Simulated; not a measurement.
**Mo, A15: geometry optimisation**

Level of theory: DFT, revPBE, plane waves (420 eV) with PAW, scalar-relativistic. The PAW files were generated under PBE, with cores re-solved for the functional.

k-point mesh 5×5×5, Fermi-Dirac smearing 0.1 eV, no spin polarisation. Cell and atoms relax.

Starting structure:

```yaml
crystal:
  lattice:
    - [4.9960273309, 0.0, 0.0]
    - [0.0, 4.9960273309, 0.0]
    - [0.0, 0.0, 4.9960273309]
  atoms:
    - { symbol: Mo, position: [0.0, 0.0, 0.0] }
    - { symbol: Mo, position: [0.5, 0.5, 0.5] }
    - { symbol: Mo, position: [0.25, 0.0, 0.5] }
    - { symbol: Mo, position: [0.75, 0.0, 0.5] }
    - { symbol: Mo, position: [0.5, 0.25, 0.0] }
    - { symbol: Mo, position: [0.5, 0.75, 0.0] }
    - { symbol: Mo, position: [0.0, 0.5, 0.25] }
    - { symbol: Mo, position: [0.0, 0.5, 0.75] }
hamiltonian:
  xc: revpbe
  pseudopotentials:
    kind: paw
    paw:
      Mo: "pseudopotentials/Mo.paw"
basis:
  ecutwfc: 420
  fft_grid_basis: typed
kpoints:
  mp_grid: { grid: [5, 5, 5], shift: [0, 0, 0] }
magnetization:
  spin_polarized: false
scf:
  occupations: { method: fermi_dirac, width: 0.1 }
relax:
  max_steps: 60
  f_tol: 0.01
  cell: {}
```

Problem. What cell does the relaxation end in?

Solution. Pm-3n with a = 5.059 Å; 16.18 Å³ per atom against 15.59 at the start (3.8 %).

Problem. How much energy does the relaxation gain?

Solution. 17.8 meV per atom.

Path of the relaxation (the plane waves are chosen anew near the end, which can shift the energy a little):

```csv
step,E − E(final) (meV/atom),V (Å³/atom),P (GPa),max force (eV/Å)
0,17.80,15.588,9.92,0.000
1,0.52,16.259,-1.14,0.000
2,0.22,16.183,-0.01,0.000
3,0.00,16.183,-0.02,0.000
```

Time and hardware: the revPBE relaxation behind this (8 atoms in its input) took 13 s (wall time) on 4 threads of Arm Neoverse N1, with a peak memory of 0.52 GiB. Launch command: `dft run input.yaml --threads 4 --pin off --max-ram 8192MiB --backend cpu --events-out ev --progress --plain --runs-dir out`. The host was shared with other jobs. The program was a development build.
